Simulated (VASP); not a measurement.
Write the native input for VASP 6.6.1 that does the following.

| Property | Result |
| --- | --- |
| Task | single point |
| Functional | PBEsol |
| Potentials or basis | VASP PAW PBE potentials, release 64 (Ti_sv, C) |
| Cutoff | 520 eV |
| k mesh | 12 × 12 × 1 |
| Occupations | methfessel-paxton, width 0.1 eV |
| Spin | no spin polarisation |
| Dipole correction | yes |
| Further INCAR settings | ALGO = Fast; EDIFF = 1e-07; NBANDS = 42 |

The structure of TiC lies in POSCAR:

```
TiC
1.0
    3.0355469260      0.0000000000      0.0000000000
    0.0000000000      3.0355469260      0.0000000000
    0.0000000000      0.0000000000     25.7262538274
Ti C
4 4
Direct
    0.0000000000      0.0000000000      0.2332247843
    0.5000000000      0.5000000000      0.3160793700
    0.0000000000      0.0000000000      0.3982265154
    0.5000000000      0.5000000000      0.4794522313
    0.5000000000      0.5000000000      0.2332247843
    0.0000000000      0.0000000000      0.3141365849
    0.5000000000      0.5000000000      0.3984495138
    0.0000000000      0.0000000000      0.4825146549
```

The cell was built by a generator and needn't be a form met in nature.

These files were run (other wordings do the same):

INCAR

```
SYSTEM = TiC
ALGO = Fast ; DIPOL = 0.5 0.5 0.357
EDIFF = 1E-7 ; ENCUT = 520
GGA = PS ; IDIPOL = 3
ISIF = 2 ; ISMEAR = 1
LASPH = .TRUE. ; LCHARG = .FALSE.
LDIPOL = .TRUE. ; LREAL = .FALSE.
LWAVE = .FALSE. ; NBANDS = 42
NELM = 100 ; PREC = Accurate
SIGMA = 0.1
```

KPOINTS

```
k-points
0
G
  12 12 1
  0 0 0
```

Potentials or basis: VASP PAW PBE potentials, release 64 (Ti_sv, C).

The run is started by

```bash
$ cat potpaw_PBE.64/Ti_sv/POTCAR potpaw_PBE.64/C/POTCAR > POTCAR
$ mpirun -np 1 vasp_std > vasp.out
```

Results of the run:

```
Largest force          : 1.130 eV/Å
Band gap on the k mesh : none (metal or under the smearing width)
```

Caveat: the PAW data sets were made with another functional, which shifts forces and pressure a little.

Wall time 8.8 min on 1 thread of Intel(R) Xeon(R) 6975P-C (Granite Rapids), with other jobs on the host, peak memory 0.44 GiB.
